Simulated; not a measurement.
All numbers below come from DFT PBE, scalar-relativistic, plane waves, PAW. All cells share a 420 eV cutoff and Γ-centred k meshes spaced about 0.3 Å⁻¹ or finer (0.25 for metals, 2π included). No spin polarisation.

Temperature and zero-point effects are left out.

Two forms of Zr₂Te₃O were relaxed alike.

A.

```
Zr Te O
1.0
     5.42842    0.00000    0.00000
     0.00000    1.73586    7.82442
     0.00000   -1.73586    7.82442
Zr Te O
2 3 1
Cartesian
  0.0000 0.0000 14.3151
  2.7142 0.0000 1.9378
  0.0000 0.0000 4.1546
  0.0000 0.0000 8.8856
  2.7142 0.0000 6.9559
  2.7142 0.0000 10.6975
```

B.

```
Zr Te O
1.0
    -2.94144    2.94144    4.84324
     2.94144   -2.94144    4.84324
     2.94144    2.94144   -4.84324
Zr Te O
2 3 1
Direct
  0.70238 0.70238 0.00000
  0.29762 0.29762 0.00000
  0.25000 0.75000 0.50000
  0.75000 0.25000 0.50000
  0.00000 0.00000 0.00000
  0.50000 0.50000 0.00000
```

Problem. Which form is favoured at zero pressure, and by what margin per atom?

Solution. B is lower, by 42 meV/atom. A has space group Amm2 (No. 38), 24.6 Å³/atom and no gap on its mesh; B has space group I4/mmm (No. 139), 27.9 Å³/atom and no gap. Counting O or Te atoms around Zr (for each partner element, those within 1.25 times its shortest distance or 1.15 times the sum of covalent radii, where it is the nearest in units of that sum or under 1.3; a plus sign parts groups by distance over the sum of covalent radii; a slash parts the counts of unlike sites), A has Zr 8/2+8 and B has Zr 1+5. The lower one is the more open, so pressure narrows the difference. In A, around Zr on its first site lie 4 Te at 2.91–2.96 Å, 4 Te at 3.26 Å and 2 Zr at 3.47 Å; Te on its first site has 2 Zr at 2.91 Å, 4 O at 3.47 Å, 4 Te at 3.47–3.55 Å, 2 Zr at 3.50 Å and 2 Te at 3.90 Å; O is surrounded by 2 Zr at 1.97 Å, 2 Te at 3.26 Å, 4 Te at 3.47 Å, 2 O at 3.47 Å and 1 Te at 3.74 Å; 3 more sites not described. In B, around Zr lie 1 O at 1.96 Å and 5 Te at 2.88–2.98 Å; Te on a site of symmetry -4m2 is surrounded by 4 Zr at 2.98 Å; O has 2 Zr at 1.96 Å; 1 more site not described. Both come from trial cells of a structure search.

Spin–orbit coupling, which can matter for Te, is left out. Trial moments fell under 0.15 μB along the way in Amm2 and I4/mmm; another start might hold them. B has imaginary phonons (to 46i cm⁻¹ on its k mesh, which matters in a metal), so it may be a saddle point. Other cells relaxed within their symmetry can be saddle points.

Wall-clock times, where recorded: PBE single point (2 runs, 6 atoms), 13 to 44 s each on one thread; PBE cell relaxation (2 runs, 6 atoms), 1.9 to 6.6 min each on one thread; PBE phonon run, 27 min on 3 threads. They ran on Intel Xeon 6975P-C (Granite Rapids). Launch command of the longest: `dft run input.yaml --threads 3 --pin off --max-ram 7680MiB --backend cpu --events-out ev --progress --plain --runs-dir out`. The times give a sense of scale, and aren't a controlled comparison. The hosts were shared, so the times are rough. The program was a development build.
